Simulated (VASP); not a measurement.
# Pd (P4/mmm) in VASP: notebook

One crystal, Pd, is run at these levels: PBE; tasks: electric field gradients.

All numbers are computed with VASP 6.6.1; they aren't measurements. Logs are shortened: lines on timing, memory, paths and dates and some standing lists are left out, and cuts for length are marked.

### 1 The cell of the first run

It takes space group P4/mmm (No. 123, tetragonal). Conventional cell: a = 2.626 Å, b = 2.626 Å, c = 2.587 Å, α = 90.00°, β = 90.00°, γ = 90.00°. Pd (site symmetry 4/mmm) is surrounded by 6 Pd at 2.59 to 2.63 Å.

This isn't the form of Pd at room conditions, which is fcc.

### 2 Electric field gradients, PBE (z stretched by -1 % at fixed volume, crystal datasets)

Input file INCAR:

```
  PREC = Accurate
  ENCUT = 520
  EDIFF = 1E-8
  ISMEAR = -1
  SIGMA = 0.03
  LREAL = False
  LASPH = True
  NELM = 100
  ALGO = Normal
  ISIF = 2
  LWAVE = False
  LCHARG = False
  GGA = PE
  LEFG = True
  NBANDS = 11
```

Input file KPOINTS:

```
Automatic mesh
0
Gamma
  13 13 13
```

Input file POSCAR:

```
Pd
1.0
    2.6260844960      0.0000000000      0.0000000000
    0.0000000000      2.6260844960      0.0000000000
    0.0000000000      0.0000000000      2.5867918714
Pd
1
Direct
    0.0000000000      0.0000000000      0.0000000000
```

Potentials or basis: VASP PAW PBE potentials, release 64 (Pd).

On the command line:

```bash
cat potpaw_PBE.64/Pd/POTCAR > POTCAR
mpirun -np 1 vasp_std > vasp.out
```

OUTCAR:

```text
PREC = Accurate
   ENCUT = 520
   EDIFF = 1E-8
   ISMEAR = -1
   LREAL = False
   LASPH = True
   NELM = 100
   ISIF = 2
   GGA = PE

 ion  position               nearest neighbor table
   1  0.000  0.000  0.000-

  LATTYP: Found a simple tetragonal cell.
 ALAT       =     2.6260844960
 C/A-ratio  =     0.9850375627

  Lattice vectors:

 A1 = (   2.6260844960,   0.0000000000,   0.0000000000)
 A2 = (   0.0000000000,   2.6260844960,   0.0000000000)
 A3 = (   0.0000000000,   0.0000000000,   2.5867918714)

Analysis of symmetry for initial positions (statically):
=====================================================================
 Subroutine PRICEL returns:
 Original cell was already a primitive cell.

 Routine SETGRP: Setting up the symmetry group for a
 simple tetragonal supercell.

 Subroutine GETGRP returns: Found 16 space group operations
 (whereof 16 operations were pure point group operations)
 out of a pool of 16 trial point group operations.

The static configuration has the point symmetry D_4h.

Analysis of symmetry for dynamics (positions and initial velocities):
=====================================================================
 Subroutine PRICEL returns:
 Original cell was already a primitive cell.

 Routine SETGRP: Setting up the symmetry group for a
 simple tetragonal supercell.

 Subroutine GETGRP returns: Found 16 space group operations
 (whereof 16 operations were pure point group operations)
 out of a pool of 16 trial point group operations.

The dynamic configuration has the point symmetry D_4h.

 Subroutine INISYM returns: Found 16 space group operations
 (whereof 16 operations are pure point group operations),
 and found     1 'primitive' translations

----------------------------------------------------------------------------------------

                                     Primitive cell

  volume of cell :      17.8393

  direct lattice vectors                    reciprocal lattice vectors
     2.626084496  0.000000000  0.000000000     0.380795059  0.000000000  0.000000000
     0.000000000  2.626084496  0.000000000     0.000000000  0.380795059  0.000000000
[... 125 lines left out ...]
  ext. energy  EPLUGINS =         0.00000000
  ---------------------------------------------------
  free energy    TOTEN  =        -4.71513388 eV

  energy without entropy =       -4.71060377  energy(sigma->0) =       -4.71286882

 E-fermi :   7.1555     XC(G=0): -11.9012

 val. band max:        7.1527569286   @ k =   0.0000   0.0000   0.1538
 cond. band min:       7.1614558616   @ k =   0.3846   0.0769   0.0769
 fundamental gap:      0.0086989330
 Fermi energy:         7.1555031662

 k-point     1 :       0.0000    0.0000    0.0000
  band No.  band energies     occupation
      1       1.2437      2.00000
      2       2.6435      2.00000
      3       2.7405      2.00000
      4       7.1190      1.54241
      5       7.1760      0.67053
      6       7.1760      0.67053
      7      23.3819      0.00000
      8      23.3819      0.00000
      9      24.0239      0.00000
     10      29.7118      0.00000
     11      29.8049      0.00000
[... 309 lines left out ...]
 k-point    24 :       0.3846    0.3077    0.0000
  band No.  band energies     occupation
      1       3.3030      2.00000
      2       3.4510      2.00000
      3       5.9911      2.00000
      4       6.0618      2.00000
      5       6.3644      2.00000
      6       8.7630      0.00000
      7      14.6473      0.00000
      8      19.7211      0.00000
      9      24.0937      0.00000
     10      29.4810      0.00000
     11      31.7724      0.00000

 [... further k-points ...]

------------------------ aborting loop because EDIFF is reached ----------------------------------------

  FORCE on cell =-STRESS in cart. coord.  units (eV):
  Direction    XX          YY          ZZ          XY          YZ          ZX
  --------------------------------------------------------------------------------------
  -------------------------------------------------------------------------------------
  Total       -0.1857654     -0.1857654      0.2818189      0.0000000      0.0000000      0.0000000
  in kB      -16.6838602    -16.6838602     25.3105629      0.0000000      0.0000000      0.0000000
  external PRESSURE =      -2.6857191 kB  Pullay stress =       0.0000000 kB

 VOLUME and BASIS-vectors are now :
 -----------------------------------------------------------------------------
  energy-cutoff  :      520.00
  volume of cell :       17.84
      direct lattice vectors                 reciprocal lattice vectors
     2.626084496  0.000000000  0.000000000     0.380795059  0.000000000  0.000000000
     0.000000000  2.626084496  0.000000000     0.000000000  0.380795059  0.000000000
     0.000000000  0.000000000  2.586791871     0.000000000  0.000000000  0.386579226

 POSITION                                       TOTAL-FORCE (eV/Angst)
 -----------------------------------------------------------------------------------
      0.00000      0.00000      0.00000         0.000000      0.000000      0.000000
 -----------------------------------------------------------------------------------
    total drift:                                0.000000      0.000000      0.000000

  FREE ENERGIE OF THE ION-ELECTRON SYSTEM (eV)
  ---------------------------------------------------
  free  energy   TOTEN  =        -4.7151338763 eV

  energy  without entropy=       -4.7106037692  energy(sigma->0) =       -4.71286882

 Electric field gradients (V/A^2)
---------------------------------------------------------------------
 ion       V_xx      V_yy      V_zz      V_xy      V_xz      V_yz
---------------------------------------------------------------------
   1      -1.591    -1.591     3.182     0.000    -0.000     0.000
---------------------------------------------------------------------

 Electric field gradients after diagonalization (V/A^2)
 (convention: |V_zz| > |V_xx| > |V_yy|)
----------------------------------------------------------------------
 ion       V_xx      V_yy      V_zz     asymmetry (V_yy - V_xx)/ V_zz
----------------------------------------------------------------------
   1      -1.591    -1.591     3.182       0.000
----------------------------------------------------------------------

           NMR quadrupolar parameters

 Cq : quadrupolar parameter    Cq=e*Q*V_zz/h
 eta: asymmetry parameters     (V_yy - V_xx)/ V_zz
 Q  : nuclear electric quadrupole moment in mb (millibarn)
----------------------------------------------------------------------
 ion       Cq(MHz)       eta       Q (mb)
----------------------------------------------------------------------
   1       0.008       0.000       1.000
----------------------------------------------------------------------
```

OSZICAR:

```text
N       E                     dE             d eps       ncg     rms          rms(c)
DAV:   1     0.438716030792E+02    0.43872E+02   -0.50076E+03  4352   0.830E+02
DAV:   2    -0.426800949102E+01   -0.48140E+02   -0.46221E+02  4818   0.177E+02
DAV:   3    -0.487345184774E+01   -0.60544E+00   -0.60430E+00  5135   0.217E+01
DAV:   4    -0.487721797295E+01   -0.37661E-02   -0.37657E-02  5092   0.177E+00
DAV:   5    -0.487727621502E+01   -0.58242E-04   -0.58242E-04  5513   0.196E-01    0.533E+00
DAV:   6    -0.472059802538E+01    0.15668E+00   -0.66737E-01  4864   0.661E+00    0.275E+00
DAV:   7    -0.471664525871E+01    0.39528E-02   -0.26708E-03  5292   0.558E-01    0.152E+00
DAV:   8    -0.471512646486E+01    0.15188E-02   -0.11434E-03  4837   0.253E-01    0.233E-02
DAV:   9    -0.471513179128E+01   -0.53264E-05   -0.94466E-06  6610   0.240E-02    0.935E-03
DAV:  10    -0.471513398840E+01   -0.21971E-05   -0.11643E-06  5049   0.976E-03    0.124E-03
DAV:  11    -0.471513386121E+01    0.12719E-06   -0.41204E-08  5445   0.158E-03    0.441E-04
DAV:  12    -0.471513387941E+01   -0.18200E-07   -0.53884E-09  3287   0.682E-04    0.133E-04
DAV:  13    -0.471513387634E+01    0.30641E-08   -0.89997E-10  2720   0.235E-04
   1 F= -.47151339E+01 E0= -.47128688E+01  d E =-.453011E-02
```

stdout:

```text
POSCAR found type information on POSCAR Pd
 POSCAR found :  1 types and       1 ions
 scaLAPACK will be used
 LDA part: xc-table for (Slater+PW92), standard interpolation
 POSCAR, INCAR and KPOINTS ok, starting setup
 FFT: planning ... GRIDC
 FFT: planning ... GRID_SOFT
 FFT: planning ... GRID
 WAVECAR not read
 entering main loop
ion   1
```

Wall time 15 s (1 thread of Intel Xeon Platinum 8559C (Emerald Rapids), shared host); peak memory 0.15 GiB.

Results:

```
Free energy            : -4.7151 eV
Pressure               : -0.3 GPa
Band gap on the k mesh : none (metal or under the smearing width)
```

Electric field gradients, principal values (V/Å²):
| atom | Vxx | Vyy | Vzz |
| --- | --- | --- | --- |
| 1 Pd | -1.591 | -1.591 | 3.182 |

### 3 Electric field gradients, PBE (z stretched by -1 % at fixed volume, PAW files)

Input file INCAR:

```
  ALGO = Fast
  EDIFF = 1E-8
  ENCUT = 520
  GGA = PE
  ISIF = 2
  ISMEAR = -1
  LASPH = True
  LCHARG = False
  LEFG = True
  LREAL = False
  LWAVE = False
  NBANDS = 11
  NELM = 100
  PREC = Accurate
  SIGMA = 0.03
```

Input file KPOINTS:

```
k-points
0
Gamma
  13 13 13
```

POSCAR is that of step 2.

Potentials or basis: VASP PAW PBE potentials, release 64 (Pd).

On the command line:

```bash
cat potpaw_PBE.64/Pd/POTCAR > POTCAR
mpirun -np 1 vasp_std > vasp.out
```

OUTCAR:

```text
EDIFF = 1E-8
   ENCUT = 520
   GGA = PE
   ISIF = 2
   ISMEAR = -1
   LASPH = True
   LREAL = False
   NELM = 100
   PREC = Accurate

 ion  position               nearest neighbor table
   1  0.000  0.000  0.000-

  LATTYP: Found a simple tetragonal cell.
 ALAT       =     2.6260844960
 C/A-ratio  =     0.9850375627

  Lattice vectors:

 A1 = (   2.6260844960,   0.0000000000,   0.0000000000)
 A2 = (   0.0000000000,   2.6260844960,   0.0000000000)
 A3 = (   0.0000000000,   0.0000000000,   2.5867918714)

Analysis of symmetry for initial positions (statically):
=====================================================================
 Subroutine PRICEL returns:
 Original cell was already a primitive cell.

 Routine SETGRP: Setting up the symmetry group for a
 simple tetragonal supercell.

 Subroutine GETGRP returns: Found 16 space group operations
 (whereof 16 operations were pure point group operations)
 out of a pool of 16 trial point group operations.

The static configuration has the point symmetry D_4h.

Analysis of symmetry for dynamics (positions and initial velocities):
=====================================================================
 Subroutine PRICEL returns:
 Original cell was already a primitive cell.

 Routine SETGRP: Setting up the symmetry group for a
 simple tetragonal supercell.

 Subroutine GETGRP returns: Found 16 space group operations
 (whereof 16 operations were pure point group operations)
 out of a pool of 16 trial point group operations.

[... 161 lines left out ...]
      5       7.1760      0.67056
      6       7.1760      0.67056
      7      23.3819      0.00000
      8      23.3819      0.00000
      9      24.0239      0.00000
     10      29.7134      0.00000
     11      29.8053      0.00000
[... 309 lines left out ...]
 k-point    24 :       0.3846    0.3077    0.0000
  band No.  band energies     occupation
      1       3.3030      2.00000
      2       3.4510      2.00000
      3       5.9911      2.00000
      4       6.0618      2.00000
      5       6.3644      2.00000
      6       8.7630      0.00000
      7      14.6473      0.00000
      8      19.7211      0.00000
      9      24.0937      0.00000
     10      29.4810      0.00000
     11      31.7724      0.00000

 [... further k-points ...]

------------------------ aborting loop because EDIFF is reached ----------------------------------------

  FORCE on cell =-STRESS in cart. coord.  units (eV):
  Direction    XX          YY          ZZ          XY          YZ          ZX
  --------------------------------------------------------------------------------------
  -------------------------------------------------------------------------------------
  Total       -0.1854755     -0.1854755      0.2820651      0.0000000      0.0000000      0.0000000
  in kB      -16.6578212    -16.6578212     25.3326722      0.0000000      0.0000000      0.0000000
  external PRESSURE =      -2.6609901 kB  Pullay stress =       0.0000000 kB

 VOLUME and BASIS-vectors are now :
 -----------------------------------------------------------------------------
  energy-cutoff  :      520.00
  volume of cell :       17.84
      direct lattice vectors                 reciprocal lattice vectors
     2.626084496  0.000000000  0.000000000     0.380795059  0.000000000  0.000000000
     0.000000000  2.626084496  0.000000000     0.000000000  0.380795059  0.000000000
     0.000000000  0.000000000  2.586791871     0.000000000  0.000000000  0.386579226

 POSITION                                       TOTAL-FORCE (eV/Angst)
 -----------------------------------------------------------------------------------
      0.00000      0.00000      0.00000         0.000000      0.000000      0.000000
 -----------------------------------------------------------------------------------
    total drift:                                0.000000      0.000000      0.000000

  FREE ENERGIE OF THE ION-ELECTRON SYSTEM (eV)
  ---------------------------------------------------
  free  energy   TOTEN  =        -4.7151339019 eV

  energy  without entropy=       -4.7106037915  energy(sigma->0) =       -4.71286885

 Electric field gradients (V/A^2)
---------------------------------------------------------------------
 ion       V_xx      V_yy      V_zz      V_xy      V_xz      V_yz
---------------------------------------------------------------------
   1      -1.591    -1.591     3.182     0.000     0.000    -0.000
---------------------------------------------------------------------

 Electric field gradients after diagonalization (V/A^2)
 (convention: |V_zz| > |V_xx| > |V_yy|)
----------------------------------------------------------------------
 ion       V_xx      V_yy      V_zz     asymmetry (V_yy - V_xx)/ V_zz
----------------------------------------------------------------------
   1      -1.591    -1.591     3.182       0.000
----------------------------------------------------------------------

           NMR quadrupolar parameters

 Cq : quadrupolar parameter    Cq=e*Q*V_zz/h
 eta: asymmetry parameters     (V_yy - V_xx)/ V_zz
 Q  : nuclear electric quadrupole moment in mb (millibarn)
----------------------------------------------------------------------
 ion       Cq(MHz)       eta       Q (mb)
----------------------------------------------------------------------
   1       0.008       0.000       1.000
----------------------------------------------------------------------
```

OSZICAR:

```text
N       E                     dE             d eps       ncg     rms          rms(c)
DAV:   1     0.438716030792E+02    0.43872E+02   -0.50076E+03  4352   0.830E+02
DAV:   2    -0.426800949102E+01   -0.48140E+02   -0.46221E+02  4818   0.177E+02
DAV:   3    -0.487345184774E+01   -0.60544E+00   -0.60430E+00  5135   0.217E+01
DAV:   4    -0.487721797295E+01   -0.37661E-02   -0.37657E-02  5092   0.177E+00
DAV:   5    -0.487727621502E+01   -0.58242E-04   -0.58242E-04  5513   0.196E-01    0.533E+00
RMM:   6    -0.472042138377E+01    0.15685E+00   -0.23329E-01  4360   0.442E+00    0.275E+00
RMM:   7    -0.471659803750E+01    0.38233E-02   -0.38673E-03  4832   0.702E-01    0.152E+00
RMM:   8    -0.471511728287E+01    0.14808E-02   -0.96880E-04  4998   0.305E-01    0.187E-02
RMM:   9    -0.471513052195E+01   -0.13239E-04   -0.77160E-05  5466   0.770E-02    0.133E-02
RMM:  10    -0.471513343249E+01   -0.29105E-05   -0.14648E-05  5593   0.280E-02    0.637E-03
RMM:  11    -0.471513384184E+01   -0.40935E-06   -0.50959E-06  5573   0.147E-02    0.372E-03
RMM:  12    -0.471513392971E+01   -0.87865E-07   -0.99749E-07  5607   0.760E-03    0.175E-03
RMM:  13    -0.471513378123E+01    0.14848E-06   -0.48375E-07  6072   0.428E-03    0.139E-03
RMM:  14    -0.471513390029E+01   -0.11906E-06   -0.77928E-08  5315   0.229E-03    0.703E-04
RMM:  15    -0.471513390193E+01   -0.16421E-08   -0.23854E-08  4410   0.896E-04
   1 F= -.47151339E+01 E0= -.47128688E+01  d E =-.453011E-02
```

Wall time 19 s (1 thread of Intel Xeon Platinum 8559C (Emerald Rapids), shared host); peak memory 0.15 GiB.

What came out:

```yaml
Free_energy: -4.7151 eV
Pressure: -0.3 GPa
Band_gap_on_the_k_mesh: none (metal or under the smearing width)
```

Stress tensor (GPa, compression positive):
```
-1.67  0.00  0.00
 0.00 -1.67  0.00
 0.00  0.00  2.53
```

Electric field gradients, principal values (V/Å²):
```
atom     Vxx     Vyy    Vzz
1 Pd  -1.591  -1.591  3.182
```
